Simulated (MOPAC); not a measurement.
# PM7 on KYSe2: a test of settings, part 2 of 2

Aim: start from a run with usual settings and see what each changed setting does to the results.

MOPAC 23.2.5. The steps go on from the part before.

## 9. Change: cluster = 3x3x3

Contents of run.mop:

```
PM7 1SCF GRADIENTS AUX(PRECISION=6) THREADS=1
crystal as a cluster of 3x3x3 conventional cells

K 0.000000 1 0.000000 1 0.000000 1
Se 0.000000 1 0.000000 1 2.934138 1
Y 2.159873 1 2.159873 1 2.934138 1
Se 2.159873 1 2.159873 1 0.000000 1
K 0.000000 1 0.000000 1 5.868276 1
Se 0.000000 1 0.000000 1 8.802414 1
Y 2.159873 1 2.159873 1 8.802414 1
Se 2.159873 1 2.159873 1 5.868276 1
K 0.000000 1 0.000000 1 11.736552 1
Se 0.000000 1 0.000000 1 14.670690 1
Y 2.159873 1 2.159873 1 14.670690 1
Se 2.159873 1 2.159873 1 11.736552 1
K 0.000000 1 4.319746 1 0.000000 1
Se 0.000000 1 4.319746 1 2.934138 1
Y 2.159873 1 6.479620 1 2.934138 1
Se 2.159873 1 6.479620 1 0.000000 1
K 0.000000 1 4.319746 1 5.868276 1
Se 0.000000 1 4.319746 1 8.802414 1
Y 2.159873 1 6.479620 1 8.802414 1
Se 2.159873 1 6.479620 1 5.868276 1
K 0.000000 1 4.319746 1 11.736552 1
Se 0.000000 1 4.319746 1 14.670690 1
Y 2.159873 1 6.479620 1 14.670690 1
Se 2.159873 1 6.479620 1 11.736552 1
K 0.000000 1 8.639493 1 0.000000 1
Se 0.000000 1 8.639493 1 2.934138 1
Y 2.159873 1 10.799366 1 2.934138 1
Se 2.159873 1 10.799366 1 0.000000 1
K 0.000000 1 8.639493 1 5.868276 1
Se 0.000000 1 8.639493 1 8.802414 1
Y 2.159873 1 10.799366 1 8.802414 1
Se 2.159873 1 10.799366 1 5.868276 1
K 0.000000 1 8.639493 1 11.736552 1
Se 0.000000 1 8.639493 1 14.670690 1
Y 2.159873 1 10.799366 1 14.670690 1
Se 2.159873 1 10.799366 1 11.736552 1
K 4.319746 1 0.000000 1 0.000000 1
Se 4.319746 1 0.000000 1 2.934138 1
Y 6.479620 1 2.159873 1 2.934138 1
Se 6.479620 1 2.159873 1 0.000000 1
K 4.319746 1 0.000000 1 5.868276 1
Se 4.319746 1 0.000000 1 8.802414 1
Y 6.479620 1 2.159873 1 8.802414 1
Se 6.479620 1 2.159873 1 5.868276 1
K 4.319746 1 0.000000 1 11.736552 1
Se 4.319746 1 0.000000 1 14.670690 1
Y 6.479620 1 2.159873 1 14.670690 1
Se 6.479620 1 2.159873 1 11.736552 1
K 4.319746 1 4.319746 1 0.000000 1
Se 4.319746 1 4.319746 1 2.934138 1
Y 6.479620 1 6.479620 1 2.934138 1
Se 6.479620 1 6.479620 1 0.000000 1
K 4.319746 1 4.319746 1 5.868276 1
Se 4.319746 1 4.319746 1 8.802414 1
Y 6.479620 1 6.479620 1 8.802414 1
Se 6.479620 1 6.479620 1 5.868276 1
K 4.319746 1 4.319746 1 11.736552 1
Se 4.319746 1 4.319746 1 14.670690 1
Y 6.479620 1 6.479620 1 14.670690 1
Se 6.479620 1 6.479620 1 11.736552 1
K 4.319746 1 8.639493 1 0.000000 1
Se 4.319746 1 8.639493 1 2.934138 1
Y 6.479620 1 10.799366 1 2.934138 1
Se 6.479620 1 10.799366 1 0.000000 1
K 4.319746 1 8.639493 1 5.868276 1
Se 4.319746 1 8.639493 1 8.802414 1
Y 6.479620 1 10.799366 1 8.802414 1
Se 6.479620 1 10.799366 1 5.868276 1
K 4.319746 1 8.639493 1 11.736552 1
Se 4.319746 1 8.639493 1 14.670690 1
Y 6.479620 1 10.799366 1 14.670690 1
Se 6.479620 1 10.799366 1 11.736552 1
K 8.639493 1 0.000000 1 0.000000 1
Se 8.639493 1 0.000000 1 2.934138 1
Y 10.799366 1 2.159873 1 2.934138 1
Se 10.799366 1 2.159873 1 0.000000 1
K 8.639493 1 0.000000 1 5.868276 1
Se 8.639493 1 0.000000 1 8.802414 1
Y 10.799366 1 2.159873 1 8.802414 1
Se 10.799366 1 2.159873 1 5.868276 1
K 8.639493 1 0.000000 1 11.736552 1
Se 8.639493 1 0.000000 1 14.670690 1
Y 10.799366 1 2.159873 1 14.670690 1
Se 10.799366 1 2.159873 1 11.736552 1
K 8.639493 1 4.319746 1 0.000000 1
Se 8.639493 1 4.319746 1 2.934138 1
Y 10.799366 1 6.479620 1 2.934138 1
Se 10.799366 1 6.479620 1 0.000000 1
K 8.639493 1 4.319746 1 5.868276 1
Se 8.639493 1 4.319746 1 8.802414 1
Y 10.799366 1 6.479620 1 8.802414 1
Se 10.799366 1 6.479620 1 5.868276 1
K 8.639493 1 4.319746 1 11.736552 1
Se 8.639493 1 4.319746 1 14.670690 1
Y 10.799366 1 6.479620 1 14.670690 1
Se 10.799366 1 6.479620 1 11.736552 1
K 8.639493 1 8.639493 1 0.000000 1
Se 8.639493 1 8.639493 1 2.934138 1
Y 10.799366 1 10.799366 1 2.934138 1
Se 10.799366 1 10.799366 1 0.000000 1
K 8.639493 1 8.639493 1 5.868276 1
Se 8.639493 1 8.639493 1 8.802414 1
Y 10.799366 1 10.799366 1 8.802414 1
Se 10.799366 1 10.799366 1 5.868276 1
K 8.639493 1 8.639493 1 11.736552 1
Se 8.639493 1 8.639493 1 14.670690 1
Y 10.799366 1 10.799366 1 14.670690 1
Se 10.799366 1 10.799366 1 11.736552 1
Tv 12.959239 1 0.000000 1 0.000000 1
Tv 0.000000 1 12.959239 1 0.000000 1
Tv 0.000000 1 0.000000 1 17.604828 1
```

Run with:

```sh
> mopac run.mop
```

The program printed (excerpt; [...] marks lines left out):

```text
[...]
           Empirical Formula: K27 Se54 Y27  =   108 atoms
[...]
     SCF FIELD WAS ACHIEVED
[...]
                                                       MOPAC v23.2.5 Linux
          FINAL HEAT OF FORMATION =      15990.16615 KCAL/MOL =   66902.85516 KJ/MOL
          Calculated Heat of Formation is very large, re-run using keyword 'CHECK'
          H.o.F. per unit cell    =        592.22838 KCAL, for 27 unit cells, unit cell = K1 Se2 Y1
          GRADIENT NORM           =       6579.84878          =       633.14627 PER ATOM
          IONIZATION POTENTIAL    =         11.108716 EV
          HOMO LUMO ENERGIES (EV) =        -11.109 -8.241
          NO. OF FILLED LEVELS    =        216
          MOLECULAR WEIGHT        =       7719.9534         POINT GROUP:  Cs
          VOLUME OF UNIT CELL     =       2956.588 CUBIC ANGSTROMS
          DENSITY                 =          4.336 GRAMS/CC
[...]
              NET ATOMIC CHARGES AND DIPOLE CONTRIBUTIONS
  ATOM NO.   TYPE          CHARGE      No. of ELECS.   s-Pop       p-Pop       d-Pop
    1          K           0.629268        0.3707     0.00010     0.37063
    2         Se          -0.974012        6.9740     1.93281     5.04120
    3          Y           1.483390        1.5166     0.60388     0.91185     0.00089
    4         Se          -1.138627        7.1386     1.93488     5.20375
    5          K           0.629268        0.3707     0.00010     0.37063
    6         Se          -0.974012        6.9740     1.93281     5.04120
    7          Y           1.483390        1.5166     0.60388     0.91185     0.00089
    8         Se          -1.138627        7.1386     1.93488     5.20375
    9          K           0.629268        0.3707     0.00010     0.37063
   10         Se          -0.974012        6.9740     1.93281     5.04120
   11          Y           1.483390        1.5166     0.60388     0.91185     0.00089
   12         Se          -1.138627        7.1386     1.93488     5.20375
[...]
 * JOB ENDED NORMALLY *
[...]
```

It took 3.6 min on 1 thread of Arm Neoverse N1, shared host; peak memory 0.069 GiB.

Against the reference run the gap moves by +0.92 eV and the energy by -199.0 meV/atom. Another cluster folds other k-points onto the zone centre, and changes which images the real-space sums reach. The state is unphysical (a heat of formation of +148 kcal/mol an atom), so these numbers say nothing of the crystal.

## 10. Results

This closing draws on all 2 parts.

| change | ends | gap (eV) | energy (meV/atom) | pressure (GPa) | time |
| --- | --- | --- | --- | --- | --- |
| none | converged | 1.95 | 0 | – | 3.2 s |
| method = MNDOD | refused | – | – | – | 0.07 s |
| method = RM1 | refused | – | – | – | 0.07 s |
| method = PM6-ORG | refused | – | – | – | 0.07 s |
| CUTOFP = 10 | converged | 0.00 | +8.7 | – | 1.7 s |
| CHARGE = 2 | refused | – | – | – | 0.07 s |
| cluster = 1x1x1 | refused | – | – | – | 0.07 s |
| cluster = 3x3x3 | converged | +0.92 | -199.0 | – | 3.6 min |

The first row holds values, the others changes from it. Keys are the program's: temperature in eV (tblite) or K (CP2K), cutoffs in Ry, CUTOFP in Å. Among the numerical settings, cluster = 3x3x3 moves the energy most (-199.0 meV/atom). 5 of the 7 changes gave no result. The reference state itself is unphysical, so no row gives a property of the crystal; the table shows only how the method answers to its settings.
